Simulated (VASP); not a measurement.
The system is SnS.

```
CELL_PARAMETERS angstrom
0.00000 2.90357 2.90357
2.90357 0.00000 2.90357
2.90357 2.90357 0.00000
ATOMIC_POSITIONS crystal
Sn 0.00000 0.00000 0.00000
S 0.50000 0.50000 0.50000
```

The cell was built by a generator and needn't be a form met in nature.

Program: VASP 6.6.1. Alike in all runs: task single point; potentials or basis VASP PAW PBE potentials, release 64 (Sn_d, S); no spin polarisation; cell as given; cutoff (eV) 520; smearing gaussian 0.01 eV. Hardware: 1 thread of Intel(R) Xeon(R) Platinum 8488C (Sapphire Rapids) (shared host).

**Question.** Order these runs on this cell by their wall time, lowest first.
A. level PBE; k mesh 6 × 6 × 6; mesh quality not flagged
B. level r2SCAN; k mesh 6 × 6 × 6; mesh quality not flagged
C. level HSE06; k mesh 4 × 4 × 4; exchange at q = 0 truncated; grid for exact exchange (PRECFOCK) Normal; screening parameter 0.2079 1/A; mesh quality coarse

**Answer.** A (23 s), B (77 s), C (440 s).

Caveats: some runs use coarse meshes.
